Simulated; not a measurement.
input.yaml

```yaml
crystal:
  lattice:
    - [0.0, 2.5600108561, 2.5600108561]
    - [2.5600108561, 0.0, 2.5600108561]
    - [2.5600108561, 2.5600108561, 0.0]
  atoms:
    - { symbol: Ca, position: [0.0, 0.0, 0.0] }
hamiltonian:
  xc: lda
  pseudopotentials:
    kind: paw
    paw:
      Ca: "pseudopotentials/Ca.paw"
basis:
  ecutwfc: 420
  fft_grid_basis: typed
kpoints:
  mp_grid: { grid: [17, 17, 17], shift: [0, 0, 0] }
magnetization:
  spin_polarized: false
scf:
  occupations: { method: fermi_dirac, width: 0.1 }
output:
  stress: true
```

Terminal output

```
Warning: the record states the generating functional pbe (its physics header spells it `PBE`), which answers neither for hamiltonian.xc's functional nor for the lda family's — results may be inconsistent (PPs are generated against a specific XC)
Engine: dft, x86_64-unknown-linux-gnu
Pseudopotentials: kind: paw
Pseudopotential: Ca, paw, valence charge 10, recommended cutoff 420 eV (normal) 
Functional definition: SPW92
  exchange = slater_x
  correlation = pw_c
Crystal: 1 atoms, lattice volume = 33.555 Å³
Basis set: ecut = 420 eV, 645 PW (Γ)
Bands: 9, of which v1, the nominal top of the filled ones, is band 5 counted from 1 (4 counted from 0)
Symmetry: 48 space group operations
Space group: Fm-3m (ITA 225), of the structure as read, at distance tolerance 3.2e-5 Å
k-points: 165 of 4913
Non-local potential: Ca, projectors of the file, l = 0: 3, l = 1: 2, l = 2: 2
PAW form: soft (Blöchl's): semilocal exchange-correlation on the pseudo side does not see the compensation charge
PAW frozen core: Ca, regenerated for the run's functional, and the local potential with it (the file was generated under x = pbe(κ = 0.804, μ = 0.2195149727645171), c = pbe(β = 0.06672455060314922))
PAW one-centre angular grid: Ca, 110 points (default); XC on 64 Gauss nodes
Initial density: superposition of atomic densities (neutral atoms: chi_scale 0, normalization atom), corrected by the library's trained network
Initial wavefunctions: pseudopotential atomic-orbital guess
Functional: x = slater, c = lda
SCF iter   1: F=—  HF=-1772.586345 eV  |F-HF|=—  |Δ(HF+E_count)|=         —  Δρ=4.18e-3  dr2=2.81e-3  ethr=1.77e-3  ⟨swp⟩=5.9  Hψ=12137  notcnv=0
SCF iter   2: F=—  HF=-1772.585909 eV  |F-HF|=—  |Δ(HF+E_count)|=   4.35e-4  Δρ=2.35e-3  dr2=9.26e-4  ethr=2.81e-5  ⟨swp⟩=1.5  Hψ=3154  notcnv=0
SCF iter   3: F=—  HF=-1772.585948 eV  |F-HF|=—  |Δ(HF+E_count)|=   3.90e-5  Δρ=1.56e-4  dr2=6.75e-6  ethr=9.26e-6  ⟨swp⟩=2.0  Hψ=1892  notcnv=0
SCF iter   4: F=—  HF=-1772.585950 eV  |F-HF|=—  |Δ(HF+E_count)|=   1.25e-6  Δρ=2.85e-5  dr2=1.20e-7  ethr=6.75e-8  ⟨swp⟩=2.5  Hψ=2338  notcnv=0
iter 5 did not close the SCF: its close was put off for the readings that it lacked (scf_convergence_deferred on its scf_iter line)
SCF iter   5: F=-1772.585950 eV  HF=-1772.585950 eV  |F-HF|=9.96e-11  |Δ(HF+E_count)|=   4.15e-8  Δρ=2.88e-6  dr2=1.46e-9  ethr=1.20e-9  ⟨swp⟩=2.1  Hψ=2296  notcnv=0
SCF iter   6: F=-1772.585950 eV  HF=-1772.585950 eV  |F-HF|=5.96e-11  |Δ(HF+E_count)|=  3.55e-10  Δρ=5.23e-7  dr2=7.77e-11  ethr=1.46e-11  ⟨swp⟩=1.0  Hψ=4579  notcnv=0
SCF 1 converged in 6 iterations: F = -1772.585950 eV  dr2 = 7.77e-11
SCF converged after 6 iterations
Free energy (F): -1772.585950 eV
Harris-Foulkes:  -1772.585950 eV  (|F-HF|=5.96e-11)
Internal energy: -1772.549764 eV  (E = F + TS)
E sigma→0 (E₀):  -1772.567857 eV
Entropy (-TS):   -0.036186 eV (-36.186 meV/atom)
Fermi energy:    6.501149 eV
--- Per-component energies (eV) ---
  E_band       = -154.364804
  E_kinetic    = 277.523911
  E_local      = -780.269921  (includes V_loc(G=0)·N_el)
  E_nonlocal   = 67.515040
  E_hartree    = 258.119311
  E_xc         = -134.696418
  E_vxc        = -169.317731  (∫ρ·V_xc dr)
  E_paw        = -816.297226  (= ΣΔE_a)
  E_vpaw       = -66.054455  (= ΣTr[D̂ρ^β])
  E_aug_tail   = -0.000005  (compensation charges beyond the density's cutoff)
  E_ewald      = -644.727622
  E_core_change = 0.283166  (= ΣΔE_core)
  E_smearing   = -0.036186  (= −TS)
  E_closure    = 0.000000  (closes the sum)
  Σ components = -1772.585950   (vs F -1772.585950, Δ=0.00e0)
--- Stress (GPa, compression-positive) ---
        3.017356      -0.000000       0.000000
       -0.000000       3.017356       0.000000
       -0.000000       0.000000       3.017356
  P = ⅓ Tr σ = 3.0174 GPa (30.174 kbar)
```

Cost: the run behind this took 3.3 s (wall time) on one thread (processor not recorded). The program was a development build.
